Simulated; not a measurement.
Input

```yaml
crystal:
  lattice:
    - [-2.3455525561, 2.3432747089, 1.157783314]
    - [2.3432747089, -2.3455525561, 1.157783314]
    - [2.3128497784, 2.3128497784, -1.1619551952]
  atoms:
    - { symbol: Co, position: [0.9998848699, 0.0001151301, 0.0], spin: 1.7 }
    - { symbol: Co, position: [0.7501151301, 0.2498848699, 0.5], spin: -1.7 }
hamiltonian:
  xc: r2scan
  pseudopotentials:
    kind: paw
    paw:
      Co: "pseudopotentials/Co.paw"
basis:
  ecutwfc: 500
  fft_grid_basis: typed
kpoints:
  mp_grid: { grid: [25, 25, 16], shift: [0, 0, 0] }
magnetization:
  spin_polarized: true
scf:
  occupations: { method: fermi_dirac, width: 0.05 }
```

Output

```
Engine: dft, x86_64-unknown-linux-gnu
Pseudopotentials: kind: paw
Pseudopotential: Co, paw, valence charge 17, recommended cutoff 500 eV (meta_gga) 
Functional definition: r2SCAN
  parameter k0 = 0.174
  parameter k1 = 0.065
  parameter a1 = 4.9479
  exchange = r2scan_x(k0 = k0, k1 = k1, a1 = a1)
  correlation = r2scan_c
Crystal: 2 atoms, lattice volume = 25.099 Å³
Basis set: ecut = 500 eV, 635 PW (Γ), exchange–correlation on 108×108×108 points (64 copies of the dense FFT grid, shifted against one another)
Bands: 23, of which v1, the nominal top of the filled ones, is band 17 counted from 1 (16 counted from 0)
Symmetry: 2 space group operations
Space group: C2 (ITA 5), of the structure as read, at distance tolerance 2.9e-5 Å
Magnetic group: BNS 15.88 (UNI 95), of the structure as read, at distance tolerance 2.9e-5 Å
k-points: 2613 of 10000 (time reversal used)
Non-local potential: Co, projectors of the file, l = 0: 3, l = 1: 2, l = 2: 3, l = 3: 1
PAW form: soft (Blöchl's): semilocal exchange-correlation on the pseudo side does not see the compensation charge
PAW frozen core: Co, regenerated for the run's functional (the file was generated under x = pbe(κ = 0.804, μ = 0.2195149727645171), c = pbe(β = 0.06672455060314922))
PAW one-centre angular grid: Co, 590 points (default); XC on 160 Gauss nodes
Initial density: superposition of atomic densities (chi_scale 0.1, normalization cell)
Starting moments: Σ|m| = 3.4 μB on 2 of 2 sites
Starting magnetic order: antiferromagnet; an inversion exchanges its spin sublattices: spin-degenerate at every k-point
Initial wavefunctions: pseudopotential atomic-orbital guess
Functional: x = r2scan, c = r2scan; τ floored in thin density (d = 2e-4 eV/Å³)
iter 1 solved again at ethr=2.08e-3 eV; its pass at ethr=3.10e-3 eV (dr2=7.09e-1 eV) is discarded
SCF iter   1: F=—  HF=-10259.804814 eV  |F-HF|=—  |Δ(HF+E_count)|=         —  Δρ=5.44e-2 (↑5.44e-2 ↓5.44e-2)  dr2=9.02e-1  dr2_τ=1.46e-2  dr2_m=3.22e-1  M=-0.000 μB ∫|m|=3.596 μB  β_m=0.30  ethr=2.08e-3  ⟨swp⟩=2.6  Hψ=705638  notcnv=0
Mixer restart at iter 1: flushing history
SCF iter   2: F=—  HF=-10259.665589 eV  |F-HF|=—  |Δ(HF+E_count)|=   1.39e-1  Δρ=3.25e-2 (↑3.25e-2 ↓3.25e-2)  dr2=3.17e-2  dr2_τ=2.14e-2  dr2_m=2.23e-1  M=-0.000 μB ∫|m|=3.639 μB  β_m=0.30  ethr=2.08e-3  ⟨swp⟩=3.1  Hψ=226626  notcnv=0  defer=486  κ⁻¹=1.0e0(r=1)
SCF iter   3: F=—  HF=-10261.174980 eV  |F-HF|=—  |Δ(HF+E_count)|=         —  Δρ=8.27e-2 (↑8.27e-2 ↓8.27e-2)  dr2=2.89e-1  dr2_τ=2.52e-2  dr2_m=1.38e0  M=-0.000 μB ∫|m|=4.389 μB  β_m=1.00  ethr=9.33e-5  ⟨swp⟩=2.2  Hψ=231896  notcnv=0  defer=852
Mixer restart at iter 3: flushing history
SCF iter   4: F=—  HF=-10261.718148 eV  |F-HF|=—  |Δ(HF+E_count)|=   5.43e-1  Δρ=7.25e-2 (↑7.23e-2 ↓7.25e-2)  dr2=2.91e0  dr2_τ=5.51e-3  dr2_m=4.66e-2  M=-0.001 μB ∫|m|=4.117 μB  β_m=0.30  ethr=1.47e-4  ⟨swp⟩=3.6  Hψ=315960  notcnv=0  defer=852
SCF iter   5: F=—  HF=-10261.292032 eV  |F-HF|=—  |Δ(HF+E_count)|=   4.26e-1  Δρ=1.37e-2 (↑1.37e-2 ↓1.36e-2)  dr2=1.63e-2  dr2_τ=1.57e-2  dr2_m=2.84e-2  M=0.000 μB ∫|m|=4.163 μB  β_m=0.30  ethr=1.47e-4  ⟨swp⟩=3.6  Hψ=350572  notcnv=0  defer=1009  κ⁻¹=1.0e0(r=1)
```

The calculation hadn't finished when its time ran out.

The run behind this (2 atoms in its input) was stopped at its time limit after 15 min of wall time on one thread of Intel Xeon Platinum 8259CL (Skylake/Cascade Lake). Command: `dft run input.yaml --threads 1 --pin off --max-ram 3584MiB --backend cpu --events-out ev --progress --plain --runs-dir out`. The host was shared, so the time is rough. The program was a development build.
